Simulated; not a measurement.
Nb₂O₅: phonons across the zone

The calculation used DFT PBE, scalar-relativistic, plane waves, PAW. Plane waves to 420 eV; Γ-centred k mesh 6×6×8; fixed occupations. No spin polarisation. Phonons by linear response, acoustic sum rule imposed.

The cell, relaxed at this level:
```xyz
7
Lattice="6.6127 0.0000 0.0000 -3.3064 5.7268 0.0000 0.0000 0.0000 3.8981" Properties=species:S:1:pos:R:3 pbc="T T T"
Nb    0.0000    3.8179    1.9490
Nb    3.3064    1.9089    1.9490
O     0.0000    3.8179    0.0000
O    -1.6532    2.8634    1.9490
O     1.6532    2.8634    1.9490
O     3.3064    0.0000    1.9490
O     3.3064    1.9089    0.0000
```

The structure comes from a generated guess, relaxed at this level; another structure or a mixture of phases may lie lower. The q mesh is coarse, so values between its points are rough.

Force constants from linear response on a 1×1×2 q mesh.

Problem. Is the structure dynamically stable on the q mesh?

Solution. No: at q = (0.000, 0.000, 0.000) a mode is imaginary, 231i cm⁻¹.

Problem. Give the frequencies (cm⁻¹) at the zone-boundary points of high symmetry (interpolated where a point lies off the q mesh).

Solution.
| point | q | frequencies |
| --- | --- | --- |
| M | 0.500 0.000 0.000 | 182i 144i 93i 42 101 134 155 170 187 206 218 229 271 302 394 400 426 452 599 896 960 |
| K | 0.333 0.333 0.000 | 160i 160i 86i 111 111 142 142 159 188 188 201 225 302 313 313 440 440 449 597 927 927 |
| A | 0.000 0.000 0.500 | 42i 42i 21i 21i 43 240 240 263 280 280 370 370 374 401 401 427 457 566 566 891 980 |
| L | 0.500 0.000 0.500 | 46 82 135 146 152 180 206 271 275 309 321 348 351 405 415 416 491 526 565 923 954 |
| H | 0.333 0.333 0.500 | 59 120 120 158 158 168 210 266 288 288 335 335 347 407 415 415 508 508 565 939 939 |

The PBE phonon run behind this took 5.3 min of wall time on 4 threads of Arm Neoverse V2, with a peak memory of 3 GiB. The command was `dft run input.yaml --threads 4 --pin off --max-ram 8192MiB --backend cpu --events-out ev --progress --plain --runs-dir out`. The host was shared, so the time is rough. The program was a development build.
